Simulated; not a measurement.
PbO2 built on the fluorite prototype was put through the program (plane waves). The geometry is the r2SCAN minimum.

Structure:
```
CELL_PARAMETERS angstrom
0.00000 2.65817 2.65817
2.65817 0.00000 2.65817
2.65817 2.65817 0.00000
ATOMIC_POSITIONS crystal
Pb 0.00000 0.00000 0.00000
O 0.25000 0.25000 0.25000
O 0.75000 0.75000 0.75000
```

Abridged output:
```
scf.n_extra_bands = 4 over 13 filled bands (N_el = 26.0): the run solves 17 bands
Functional definition: HSE06
Crystal: 3 atoms, lattice volume = 37.565 Å³
Basis set: ecut = 420 eV, 725 PW (Γ)
Symmetry: 48 space group operations
Space group: Fm-3m (ITA 225)
k-points: 16 of 216
preconditioner: auto → none  [σ=0.020 eV  ℏωp=30.9 eV]
[warm-up without exact exchange]
SCF 1 converged in 8 iterations: F = -13038.360519 eV  dr2 = 1.22e-11
[exact exchange on]
Exchange kernel: α = 0.2500, screened, ω = 0.2079 Å⁻¹, Wigner–Seitz truncation, v(0) = 1046.2281 eV·Å³, q-mesh 6×6×6
SCF 2 stopped early in 7 iterations: F = -13041.110903 eV  dr2 = 3.84e-7
hybrid outer 1: dexx = +1.908e-2 eV, tail = 2.38e-5 eV
SCF 3 converged in 4 iterations: F = -13041.110811 eV  dr2 = 2.70e-9
hybrid outer 2: dexx = +2.794e-7 eV, tail = 1.22e-8 eV, Δε = 3.17e-3 eV
Free energy (F): -13041.110811 eV
Internal energy: -13041.110173 eV  (E = F + TS)
E sigma→0 (E₀):  -13041.110492 eV
Entropy (-TS):   -0.000638 eV (-0.213 meV/atom)
Fermi energy:    9.512081 eV
--- Per-component energies (eV) ---
  E_band       = -34.678194
  E_kinetic    = 642.379374
  E_local      = -1457.649904
  E_nonlocal   = 449.963295
  E_hartree    = 561.974819
  E_xc         = -289.480369
  E_vxc        = -250.565849
  E_exx        = -69.800064
  E_paw        = -10743.545397
  E_vpaw       = -403.158536
  E_ewald      = -2135.234314
  E_core_change = 0.277592
  E_smearing   = -0.000638
--- Forces (eV/Å), atoms counted from 1 ---
  atom   1  Pb      0.00000      0.00000      0.00000
  atom   2  O       0.00000      0.00000      0.00000
  atom   3  O       0.00000      0.00000      0.00000
--- Stress (GPa, compression-positive) ---
       -4.446825       0.000000       0.000000
        0.000000      -4.446825       0.000000
        0.000000       0.000000      -4.446825
  P = ⅓ Tr σ = -4.4468 GPa (-44.468 kbar)
--- Band table (eV; the first three rows and the last of 16) ---
  k-point 0: bands = […, 7.2103, 7.2103, 7.2103, 8.0878, 8.1100, 8.1100, 8.1100, 18.1093, 18.1093, 18.1093]
  k-point 1: bands = […, 5.2605, 6.9220, 6.9594, 6.9594, 8.0467, 8.0467, 10.8820, 17.6881, 18.7513, 18.7513]
  k-point 2: bands = […, 3.3249, 6.1286, 6.4983, 6.4983, 7.9107, 7.9107, 12.9311, 17.9412, 20.2233, 20.2233]
  k-point 15: bands = […, 0.7561, 4.0970, 5.4170, 7.8028, 8.9938, 9.4641, 13.1814, 18.8906, 20.3165, 21.3224]
```

Task: Write the input file that gave this output.

Result:
```yaml
crystal:
  # lattice and atoms as above
kpoints:
  mp_grid: { grid: [6, 6, 6] }
hamiltonian:
  xc: hse06
scf:
  occupations: { method: fermi_dirac, width: 0.02 }
  n_extra_bands: 4
output:
  forces: true
  stress: true
  eigenvalues: true
```
The exchange loop and the term E_exx show exact exchange. A single point prints forces and stress when the output block asks for them. Keys that aren't typed take their defaults; thresholds and the kind of smearing can't be read off these lines.

HSE06 gives no gap: the lowest nominally empty band dips 1.35 eV below the top of the last filled one (its bottom at Γ, the top at W–X (0.33 of the way from W)), so the cell is a metal or semimetal at this level. (Only one starting filling was tried, which a hybrid may keep.)

Command: `dft run input.yaml --threads 2 --pin off --max-ram 2211MiB --backend cpu --events-out ev --progress --plain --runs-dir out`. Wall time 30 s on 2 threads of Arm Neoverse N1 (shared host), load about 0.7 per core; peak host memory 1.1 GiB.

All values are calculated for a non-magnetic cell, which may be hypothetical.

Spin-orbit coupling is left out.

The stress of a hybrid is loosely converged in these runs.

The meshes of the hybrids are coarse, so their gaps aren't converged to the digits shown.
